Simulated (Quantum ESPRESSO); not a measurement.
# NiO (F-43m) in Quantum ESPRESSO: reference runs

Reference runs on NiO: the cell as given and a disturbed copy.

All numbers are computed with Quantum ESPRESSO 7.5; they aren't measurements. Logs are shortened: lines on timing, memory, paths and dates and some standing lists are left out, and cuts for length are marked.

**1. The crystal as given**

It takes space group F-43m (No. 216, cubic). Conventional cell: a = 4.124 Å, b = 4.124 Å, c = 4.124 Å, α = 90.00°, β = 90.00°, γ = 90.00°. Around Ni (site symmetry -43m) lie 4 O at 1.79 Å. O (site symmetry -43m) is surrounded by 4 Ni at 1.79 Å.

The cell was built by a generator and needn't be a form met in nature.

**2. Single point, PBE, collinear spin, ferromagnetic start**

File pw.in:

```
&CONTROL
  calculation = 'scf'
  prefix = 'pwscf'
  outdir = './tmp'
  pseudo_dir = './pseudo'
  tprnfor = .true.
  tstress = .true.
  disk_io = 'low'
/
&SYSTEM
  ibrav = 0
  nat = 2
  ntyp = 2
  ecutwfc = 55
  ecutrho = 440
  nbnd = 22
  occupations = 'smearing'
  smearing = 'fd'
  degauss = 0.00367493
  nspin = 2
  starting_magnetization(1) = 0.0556
  starting_magnetization(2) = 0
/
&ELECTRONS
  conv_thr = 4d-10
  electron_maxstep = 120
  mixing_beta = 0.3
/
ATOMIC_SPECIES
Ni    58.6934 ni_pbe_v1.4.uspp.F.UPF
O     15.9990 O.pbe-n-kjpaw_psl.0.1.UPF
CELL_PARAMETERS angstrom
   0.0000000000    2.0621708800    2.0621708800
   2.0621708800    0.0000000000    2.0621708800
   2.0621708800    2.0621708800    0.0000000000
ATOMIC_POSITIONS crystal
Ni     0.0000000000    0.0000000000    0.0000000000
O      0.7500000000    0.7500000000    0.7500000000
K_POINTS automatic
11 11 11 0 0 0
```

File pp_density.in:

```
&INPUTPP
  prefix = 'pwscf'
  outdir = './tmp'
  filplot = 'density.dat'
  plot_num = 0
/
&PLOT
  nfile = 1
  filepp(1) = 'density.dat'
  iflag = 3
  output_format = 6
  fileout = 'density.cube'
/
```

File pp_potential.in:

```
&INPUTPP
  prefix = 'pwscf'
  outdir = './tmp'
  filplot = 'potential.dat'
  plot_num = 11
/
&PLOT
  nfile = 1
  filepp(1) = 'potential.dat'
  iflag = 3
  output_format = 6
  fileout = 'potential.cube'
/
```

File pp_spin.in:

```
&INPUTPP
  prefix = 'pwscf'
  outdir = './tmp'
  filplot = 'spin.dat'
  plot_num = 6
/
&PLOT
  nfile = 1
  filepp(1) = 'spin.dat'
  iflag = 3
  output_format = 6
  fileout = 'spin.cube'
/
```

Potentials or basis: SSSP 1.3 efficiency PBE.

Started as:

```
OMP_NUM_THREADS=1 pw.x -in pw.in > pw.out
OMP_NUM_THREADS=1 pp.x -in pp_density.in > pp_density.out
OMP_NUM_THREADS=1 pp.x -in pp_potential.in > pp_potential.out
OMP_NUM_THREADS=1 pp.x -in pp_spin.in > pp_spin.out
```

pw.out:

```text
This program is part of the open-source Quantum ESPRESSO suite
     for quantum simulation of materials; please cite
         "P. Giannozzi et al., J. Phys.:Condens. Matter 21 395502 (2009);
         "P. Giannozzi et al., J. Phys.:Condens. Matter 29 465901 (2017);
         "P. Giannozzi et al., J. Chem. Phys. 152 154105 (2020);
     in publications or presentations arising from this work. More details at

     file O.pbe-n-kjpaw_psl.0.1.UPF: wavefunction(s)  2P renormalized
     Message from routine setup:
     using ibrav=0 with symmetry is DISCOURAGED, use correct ibrav instead

     G-vector sticks info
     --------------------
     sticks:   dense  smooth     PW     G-vecs:    dense   smooth      PW
     Sum         925     451    151                18499     6423    1243

     Using Slab Decomposition

     bravais-lattice index     =            0
     lattice parameter (alat)  =       5.5111  a.u.
     unit-cell volume          =     118.3588 (a.u.)^3
     number of atoms/cell      =            2
     number of atomic types    =            2
     number of electrons       =        24.00
     number of Kohn-Sham states=           22
     kinetic-energy cutoff     =      55.0000  Ry
     charge density cutoff     =     440.0000  Ry
     scf convergence threshold =      4.0E-10
     mixing beta               =       0.3000
     number of iterations used =            8  plain     mixing
     Exchange-correlation= SLA  PW   PBX  PBC
                           (   1   4   3   4   0   0   0)

     celldm(1)=   5.511103  celldm(2)=   0.000000  celldm(3)=   0.000000
     celldm(4)=   0.000000  celldm(5)=   0.000000  celldm(6)=   0.000000

     crystal axes: (cart. coord. in units of alat)
               a(1) = (   0.000000   0.707107   0.707107 )
               a(2) = (   0.707107   0.000000   0.707107 )
               a(3) = (   0.707107   0.707107   0.000000 )

     reciprocal axes: (cart. coord. in units 2 pi/alat)
               b(1) = ( -0.707107  0.707107  0.707107 )
               b(2) = (  0.707107 -0.707107  0.707107 )
               b(3) = (  0.707107  0.707107 -0.707107 )

     PseudoPot. # 1 for Ni read from file:
     ni_pbe_v1.4.uspp.F.UPF
     Pseudo is Ultrasoft + core correction, Zval = 18.0
     Generated by new atomic code, or converted to UPF format
     Using radial grid of  865 points,  6 beta functions with:
                l(1) =   0
                l(2) =   0
                l(3) =   1
                l(4) =   1
                l(5) =   2
                l(6) =   2
     Q(r) pseudized with 10 coefficients,  rinner =    0.980   0.980   0.980
                                                       0.980   0.980

     PseudoPot. # 2 for O  read from file:
     O.pbe-n-kjpaw_psl.0.1.UPF
     Pseudo is Projector augmented-wave + core cor, Zval =  6.0
     Generated using "atomic" code by A. Dal Corso  v.5.0.99 svn rev. 10869
     Shape of augmentation charge: BESSEL
     Using radial grid of 1095 points,  4 beta functions with:
                l(1) =   0
                l(2) =   0
                l(3) =   1
                l(4) =   1
     Q(r) pseudized with 0 coefficients

     atomic species   valence    mass     pseudopotential
     Ni               18.00    58.69340     Ni( 1.00)
     O                 6.00    15.99900     O ( 1.00)

     Starting magnetic structure
     atomic species   magnetization
     Ni              0.056
     O               0.000

     24 Sym. Ops. (no inversion) found

   Cartesian axes

     site n.     atom                  positions (alat units)
         1        Ni     tau(   1) = (   0.0000000   0.0000000   0.0000000  )
         2        O      tau(   2) = (   1.0606602   1.0606602   1.0606602  )

     number of k points=    56  Fermi-Dirac smearing, width (Ry)=  0.0037
                       cart. coord. in units 2pi/alat
        k(    1) = (   0.0000000   0.0000000   0.0000000), wk =   0.0007513
        k(    2) = (   0.0642824   0.0642824  -0.0642824), wk =   0.0060105
        k(    3) = (   0.1285649   0.1285649  -0.1285649), wk =   0.0060105
        k(    4) = (   0.1928473   0.1928473  -0.1928473), wk =   0.0060105
        k(    5) = (   0.2571297   0.2571297  -0.2571297), wk =   0.0060105
        k(    6) = (   0.3214122   0.3214122  -0.3214122), wk =   0.0060105
[... 48 lines left out ...]
        k(   55) = (  -0.0642824  -0.4499770   0.7071068), wk =   0.0180316
        k(   56) = (   0.0000000  -0.3856946   0.6428243), wk =   0.0180316

     Dense  grid:    18499 G-vectors     FFT dimensions: (  40,  40,  40)

     Smooth grid:     6423 G-vectors     FFT dimensions: (  25,  25,  25)

     Check: negative core charge=   -0.000011
     Generating pointlists ...
     new r_m :   0.2526 (alat units)  1.3921 (a.u.) for type    1
     new r_m :   0.2526 (alat units)  1.3921 (a.u.) for type    2

     Initial potential from superposition of free atoms

     starting charge      22.0000, renormalised to      24.0000
     Starting wfcs are   17 randomized atomic wfcs +    5 random wfcs

     Self-consistent Calculation

     iteration #  1     ecut=    55.00 Ry     beta= 0.30
     Davidson diagonalization with overlap
     ethr =  1.00E-02,  avg # of iterations =  5.9

     total energy              =    -375.27409950 Ry
     estimated scf accuracy    <      32.52030799 Ry

     total magnetization       =     0.29 Bohr mag/cell
     absolute magnetization    =     0.35 Bohr mag/cell

     iteration #  2     ecut=    55.00 Ry     beta= 0.30
     Davidson diagonalization with overlap
     ethr =  1.00E-02,  avg # of iterations =  3.0

     total energy              =    -383.74374468 Ry
     estimated scf accuracy    <      10.15542567 Ry

     total magnetization       =     0.08 Bohr mag/cell
     absolute magnetization    =     0.09 Bohr mag/cell

     iteration #  3     ecut=    55.00 Ry     beta= 0.30
     Davidson diagonalization with overlap
     ethr =  1.00E-02,  avg # of iterations =  2.0

     total energy              =    -384.81778207 Ry
     estimated scf accuracy    <       0.12430664 Ry

     total magnetization       =     0.60 Bohr mag/cell
     absolute magnetization    =     0.60 Bohr mag/cell

     iteration #  4     ecut=    55.00 Ry     beta= 0.30
     Davidson diagonalization with overlap
     ethr =  5.18E-04,  avg # of iterations =  1.5

     total energy              =    -384.82859596 Ry
     estimated scf accuracy    <       0.01709346 Ry

     total magnetization       =     0.71 Bohr mag/cell
     absolute magnetization    =     0.71 Bohr mag/cell

     iteration #  5     ecut=    55.00 Ry     beta= 0.30
     Davidson diagonalization with overlap
     ethr =  7.12E-05,  avg # of iterations =  1.9

     total energy              =    -384.82681057 Ry
     estimated scf accuracy    <       0.00892977 Ry

     total magnetization       =     0.74 Bohr mag/cell
     absolute magnetization    =     0.74 Bohr mag/cell

     iteration #  6     ecut=    55.00 Ry     beta= 0.30
     Davidson diagonalization with overlap
     ethr =  3.72E-05,  avg # of iterations =  2.2

     total energy              =    -384.82973378 Ry
     estimated scf accuracy    <       0.00443513 Ry

     total magnetization       =     0.83 Bohr mag/cell
     absolute magnetization    =     0.84 Bohr mag/cell

     iteration #  7     ecut=    55.00 Ry     beta= 0.30
     Davidson diagonalization with overlap
     ethr =  1.85E-05,  avg # of iterations =  1.0

     total energy              =    -384.82965922 Ry
     estimated scf accuracy    <       0.00212499 Ry

     total magnetization       =     0.84 Bohr mag/cell
     absolute magnetization    =     0.84 Bohr mag/cell

     iteration #  8     ecut=    55.00 Ry     beta= 0.30
     Davidson diagonalization with overlap
     ethr =  8.85E-06,  avg # of iterations =  1.6

     total energy              =    -384.82984198 Ry
     estimated scf accuracy    <       0.00101500 Ry

     total magnetization       =     0.87 Bohr mag/cell
     absolute magnetization    =     0.88 Bohr mag/cell

     iteration #  9     ecut=    55.00 Ry     beta= 0.30
     Davidson diagonalization with overlap
     ethr =  4.23E-06,  avg # of iterations =  1.1

     total energy              =    -384.82973463 Ry
     estimated scf accuracy    <       0.00129768 Ry

     total magnetization       =     0.93 Bohr mag/cell
     absolute magnetization    =     0.94 Bohr mag/cell

     iteration # 10     ecut=    55.00 Ry     beta= 0.30
     Davidson diagonalization with overlap
     ethr =  4.23E-06,  avg # of iterations =  1.0

     total energy              =    -384.82985612 Ry
     estimated scf accuracy    <       0.00105216 Ry

     total magnetization       =     1.06 Bohr mag/cell
     absolute magnetization    =     1.08 Bohr mag/cell

     iteration # 11     ecut=    55.00 Ry     beta= 0.30
     Davidson diagonalization with overlap
     ethr =  4.23E-06,  avg # of iterations =  1.0

     total energy              =    -384.82997231 Ry
     estimated scf accuracy    <       0.00008901 Ry

     total magnetization       =     1.12 Bohr mag/cell
     absolute magnetization    =     1.13 Bohr mag/cell

     iteration # 12     ecut=    55.00 Ry     beta= 0.30
     Davidson diagonalization with overlap
     ethr =  3.71E-07,  avg # of iterations =  1.5

     total energy              =    -384.83000855 Ry
     estimated scf accuracy    <       0.00000039 Ry

     total magnetization       =     1.15 Bohr mag/cell
     absolute magnetization    =     1.16 Bohr mag/cell

     iteration # 13     ecut=    55.00 Ry     beta= 0.30
     Davidson diagonalization with overlap
     ethr =  1.63E-09,  avg # of iterations =  2.0

     total energy              =    -384.83000880 Ry
     estimated scf accuracy    <       0.00000036 Ry

     total magnetization       =     1.15 Bohr mag/cell
     absolute magnetization    =     1.16 Bohr mag/cell

     iteration # 14     ecut=    55.00 Ry     beta= 0.30
     Davidson diagonalization with overlap
     ethr =  1.48E-09,  avg # of iterations =  1.1

     total energy              =    -384.83000887 Ry
     estimated scf accuracy    <          9.6E-09 Ry

     total magnetization       =     1.15 Bohr mag/cell
     absolute magnetization    =     1.17 Bohr mag/cell

     iteration # 15     ecut=    55.00 Ry     beta= 0.30
     Davidson diagonalization with overlap
     ethr =  4.00E-11,  avg # of iterations =  2.0

     total energy              =    -384.83000896 Ry
     estimated scf accuracy    <          1.1E-09 Ry

     total magnetization       =     1.15 Bohr mag/cell
     absolute magnetization    =     1.16 Bohr mag/cell

     iteration # 16     ecut=    55.00 Ry     beta= 0.30
     Davidson diagonalization with overlap
     ethr =  4.77E-12,  avg # of iterations =  1.5

     Magnetic moment per site  (integrated on atomic sphere of radius R)
     atom   1 (R=0.253)  charge= 14.9509  magn=  0.8672
     atom   2 (R=0.253)  charge=  5.0667  magn=  0.2089

     End of self-consistent calculation

     Number of k-points >= 100: set verbosity='high' to print the bands.

     the Fermi energy is    15.6433 ev

!    total energy              =    -384.83000899 Ry
     estimated scf accuracy    <          1.7E-10 Ry
     smearing contrib. (-TS)   =      -0.00114968 Ry
     internal energy E=F+TS    =    -384.82885931 Ry

     The total energy is F=E-TS. E is the sum of the following terms:
     one-electron contribution =    -226.79811380 Ry
     hartree contribution      =     128.68349254 Ry
     xc contribution           =     -43.20242715 Ry
     ewald contribution        =    -234.00018546 Ry
     one-center paw contrib.   =      -9.51162544 Ry

     total magnetization       =     1.15 Bohr mag/cell
     absolute magnetization    =     1.16 Bohr mag/cell

     convergence has been achieved in  16 iterations

     Forces acting on atoms (cartesian axes, Ry/au):

     atom    1 type  1   force =     0.00000000    0.00000000    0.00000000
     atom    2 type  2   force =     0.00000000    0.00000000    0.00000000

     Total force =     0.000000     Total SCF correction =     0.000000

     Computing stress (Cartesian axis) and pressure

          total   stress  (Ry/bohr**3)                   (kbar)     P=      608.08
   0.00413363  -0.00000000  -0.00000000          608.08       -0.00       -0.00
  -0.00000000   0.00413363  -0.00000000           -0.00      608.08       -0.00
  -0.00000000  -0.00000000   0.00413363           -0.00       -0.00      608.08

=------------------------------------------------------------------------------=
   JOB DONE.
=------------------------------------------------------------------------------=
```

Wall time 37 s (1 thread of Arm Neoverse V2, shared host); peak memory 0.14 GiB.

Results:

* Free energy: -5235.8790 eV
* Pressure: 60.8 GPa
* Band gap on the k mesh: none (metal or under the smearing width)
* Net moment: 1.15 μB per cell
* Absolute moment: 1.16 μB per cell
* Site moments: Ni +0.87; O +0.21 μB
* Valence electrons inside the program's atomic spheres: Ni 14.95; O 5.07

Caveat: the pressure on the cell as given is tens of GPa; a cell with one magnetic atom can't hold antiferromagnetic order, which such compounds often take; semilocal functionals often make such compounds metallic where correlation or magnetic order opens a gap, which also shifts bond lengths. With open d or f shells a metallic result of PBE can be an artefact of self-interaction; +U or a hybrid may open a gap.

**3. Single point, PBE, collinear spin, ferromagnetic start (atoms moved at random, drawn with an rms of 0.05 Å)**

Edit pw.in of step 2 so:

```diff
@@ -7,3 +7,3 @@
   tstress = .true.
-  disk_io = 'low'
+  disk_io = 'nowf'
 /
@@ -36,4 +36,4 @@
 ATOMIC_POSITIONS crystal
-Ni     0.0000000000    0.0000000000    0.0000000000
-O      0.7500000000    0.7500000000    0.7500000000
+Ni     0.0013620000    0.0062230000   -0.0201010000
+O      0.7403090000    0.7699860000    0.7353480000
 K_POINTS automatic
```

Potentials or basis: SSSP 1.3 efficiency PBE.

Started as:

```
OMP_NUM_THREADS=1 pw.x -in pw.in > pw.out
```

pw.out:

```text
This program is part of the open-source Quantum ESPRESSO suite
     for quantum simulation of materials; please cite
         "P. Giannozzi et al., J. Phys.:Condens. Matter 21 395502 (2009);
         "P. Giannozzi et al., J. Phys.:Condens. Matter 29 465901 (2017);
         "P. Giannozzi et al., J. Chem. Phys. 152 154105 (2020);
     in publications or presentations arising from this work. More details at

     file O.pbe-n-kjpaw_psl.0.1.UPF: wavefunction(s)  2P renormalized

     G-vector sticks info
     --------------------
     sticks:   dense  smooth     PW     G-vecs:    dense   smooth      PW
     Sum         925     451    151                18499     6423    1243

     Using Slab Decomposition

     bravais-lattice index     =            0
     lattice parameter (alat)  =       5.5111  a.u.
     unit-cell volume          =     118.3588 (a.u.)^3
[... 251 lines left out ...]

     Magnetic moment per site  (integrated on atomic sphere of radius R)
     atom   1 (R=0.249)  charge= 14.8611  magn=  0.8465
     atom   2 (R=0.249)  charge=  4.9872  magn=  0.2036

     End of self-consistent calculation

     Number of k-points >= 100: set verbosity='high' to print the bands.

     the Fermi energy is    15.6443 ev

!    total energy              =    -384.82895956 Ry
     estimated scf accuracy    <          1.1E-10 Ry
     smearing contrib. (-TS)   =      -0.00114822 Ry
     internal energy E=F+TS    =    -384.82781134 Ry

     The total energy is F=E-TS. E is the sum of the following terms:
     one-electron contribution =    -226.84179079 Ry
     hartree contribution      =     128.70489691 Ry
     xc contribution           =     -43.20235269 Ry
     ewald contribution        =    -233.97683883 Ry
     one-center paw contrib.   =      -9.51172594 Ry

     total magnetization       =     1.13 Bohr mag/cell
     absolute magnetization    =     1.14 Bohr mag/cell

     convergence has been achieved in  17 iterations

     Forces acting on atoms (cartesian axes, Ry/au):

     atom    1 type  1   force =     0.02577307   -0.00673005    0.00203096
     atom    2 type  2   force =    -0.02577307    0.00673005   -0.00203096

     Total force =     0.037780     Total SCF correction =     0.000021

     Computing stress (Cartesian axis) and pressure

          total   stress  (Ry/bohr**3)                   (kbar)     P=      610.52
   0.00413563   0.00005568  -0.00014326          608.37        8.19      -21.07
   0.00005568   0.00415669   0.00051511            8.19      611.47       75.77
  -0.00014326   0.00051511   0.00415831          -21.07       75.77      611.71

=------------------------------------------------------------------------------=
   JOB DONE.
=------------------------------------------------------------------------------=
```

It took 6.4 min on 1 thread of Arm Neoverse V2, shared host; peak memory 0.49 GiB.

Results:

| Quantity | Value |
| --- | --- |
| Free energy | -5235.8647 eV |
| Pressure | 61.1 GPa |
| Largest force | 0.687 eV/Å |
| Band gap on the k mesh | none (metal or under the smearing width) |
| Net moment | 1.13 μB per cell |
| Absolute moment | 1.14 μB per cell |
| Site moments | Ni +0.85; O +0.20 μB |
| Valence electrons inside the program's atomic spheres | Ni 14.86; O 4.99 |

Forces on the atoms (eV/Å):
```
Ni   0.663 -0.173  0.052
O   -0.663  0.173 -0.052
```

Levels at points of the mesh, in eV from the Fermi level:
Spin up:
```csv
k point,band 10,band 11,band 12,band 13,band 14,band 15,band 16,band 17
"(0.00, 0.00, 0.00)",-2.81,0.62,0.85,1.05,1.09,16.03,16.04,16.06
```
Spin down:
```csv
k point,band 8,band 9,band 10,band 11,band 12,band 13,band 14,band 15
"(0.00, 0.00, 0.00)",-7.07,-2.00,-2.00,0.90,1.80,1.97,2.04,16.19
```

Caveat: the cell as given lies far from equilibrium; a cell with one magnetic atom can't hold antiferromagnetic order, which such compounds often take; semilocal functionals often make such compounds metallic where correlation or magnetic order opens a gap, which also shifts bond lengths.
